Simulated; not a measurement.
# LaZn (CsCl type): zero-pressure volume and bulk modulus with RPBE + D4

Aim: take the cell of LaZn (CsCl type) to zero pressure with RPBE + D4, then fit an equation of state.

Method: DFT RPBE + D4, scalar-relativistic, plane waves, PAW.

1 further run of the same task is left out (it didn't finish).

### 1 The system as given

Symmetry: Pm-3m, No. 221, cubic system. The conventional cell has a = 3.750 Å, b = 3.750 Å, c = 3.750 Å, α = 90.00°, β = 90.00°, γ = 90.00°. Around La (site symmetry m-3m) lie 8 Zn at 3.25 Å. Zn (site symmetry m-3m) is surrounded by 8 La at 3.25 Å.

Structure file:

```
La Zn
1.0
     3.75000    0.00000    0.00000
     0.00000    3.75000    0.00000
     0.00000    0.00000    3.75000
La Zn
1 1
Direct
  0.00000 0.00000 0.00000
  0.50000 0.50000 0.50000
```

At PBE, an earlier run found 0.65 GPa for this cell of 26.367 Å³/atom (8×8×8 mesh), no gap.

### 2 At the given cell

The input, input.yaml:

```yaml
crystal:
  lattice:
    - [3.7500005926, 0.0, 0.0]
    - [0.0, 3.7500005926, 0.0]
    - [0.0, 0.0, 3.7500005926]
  atoms:
    - { symbol: La, position: [0.0, 0.0, 0.0] }
    - { symbol: Zn, position: [0.5, 0.5, 0.5] }
basis:
  ecutwfc: 420
  ecutrho_ratio: 4
kpoints:
  mp_grid: { grid: [8, 8, 8] }
hamiltonian:
  xc: rpbe
  dispersion: d4
scf:
  occupations: { method: gaussian, width: 0.05 }
output:
  forces: true
  stress: true
  eigenvalues: true
```

Run with:

```console
dft run input.yaml --threads 4 --pin off --max-ram 6144MiB --backend cpu --events-out ev --progress --plain --runs-dir out
```

After this run come: A step to a new volume; A step to a new volume; Volume × 0.98 of the new zero; Volume × 1.02 of the new zero; Volume × 0.96 of the new zero; Volume × 1.04 of the new zero.

Q: Predict the outcome of this session. Wanted: V0; B0; gap on the mesh; dispersion energy.

The runs gave:

| quantity | value |
| --- | --- |
| V0 | 26.222 Å³/atom |
| B0 | 47 GPa |
| gap on the mesh | none (metal) |
| dispersion energy | -488 meV/atom |
| time in all | 4.3 s |

RPBE + D4 puts the minimum at 26.22 Å³/atom, -0.6 % from the cell given, which stood at 0.6 GPa under PBE, with a bulk modulus of 47 GPa. The PAW datasets were made for PBE.

Run times: 8 of the runs behind this (inputs of 2 atoms) took 0.53 to 0.62 s of wall time each (median 0.61 s), on 4 threads of Arm Neoverse V2. For example: PBE single point, 0.53 s. The hosts were shared, so the times are rough. The program was a development build.
